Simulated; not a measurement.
**Computed properties of AsBi (buckled honeycomb monolayer)**

All numbers come from a PAW code. All values are calculated for a non-magnetic cell, which may be hypothetical.

AsBi as a buckled honeycomb monolayer, relaxed with r2SCAN. The sheet's in-plane cell has a = 3.969 Å, b = 3.969 Å (γ = 120.0°), and its outermost atoms lie 1.53 Å apart along the normal. As is surrounded by 3 Bi at 2.75 Å; Bi is surrounded by 3 As at 2.75 Å.

```
CELL_PARAMETERS angstrom
3.96860 0.00000 0.00000
-1.98430 3.43690 0.00000
0.00000 0.00000 26.71853
ATOMIC_POSITIONS crystal
As 0.33333 0.66667 0.31683
Bi 0.66667 0.33333 0.37405
```
Two periodic directions, a and b.

Relaxed lattice by functional, symmetry kept:
```json
{"functional": "PBE", "k mesh": "12×12×1", "a (Å)": "3.997", "thickness (Å)": "1.55"}
{"functional": "r2SCAN", "k mesh": "6×6×1", "a (Å)": "3.969", "thickness (Å)": "1.53"}
{"functional": "PBEsol", "k mesh": "6×6×1", "a (Å)": "3.930", "thickness (Å)": "1.55"}
```

Gaps on the r2SCAN cell, each the least over its mesh and the special points:

| level | k mesh | gap (eV) | kind | edges | least direct gap (eV) |
| --- | --- | --- | --- | --- | --- |
| LDA | 12×12×1 | 1.03 | direct | Γ | 1.03 |
| PBE | 12×12×1 | 1.13 | direct | Γ | 1.13 |
| PBE+SOC | 12×12×1 | 0.77 | direct | Γ | 0.77 |
| r2SCAN | 12×12×1 | 1.47 | direct | Γ | 1.47 |
| HSE06 | 6×6×1 | 1.70 | direct | Γ | 1.70 |
| PBE0 | 6×6×1 | 2.31 | direct | Γ | 2.31 |

PBE, PBE+SOC: smearing of 0.02 eV; the others have fixed occupations.
Wave cutoffs: 420 eV, 500 eV (r2SCAN).

HSE06 gives a direct gap of 1.70 eV at Γ. Spin-orbit coupling changes the PBE gap by -0.36 eV, to 0.77 eV.

r2SCAN covers 60 % of the step from PBE to HSE06. Spin-orbit coupling moves the least or the direct gap by up to 0.36 eV, so it has to be included where a tenth of an eV counts. Among these functionals the gap stays direct.

Only the levels marked +SOC include spin-orbit coupling.

The meshes of the hybrids are coarse, so their gaps aren't converged to the digits shown.
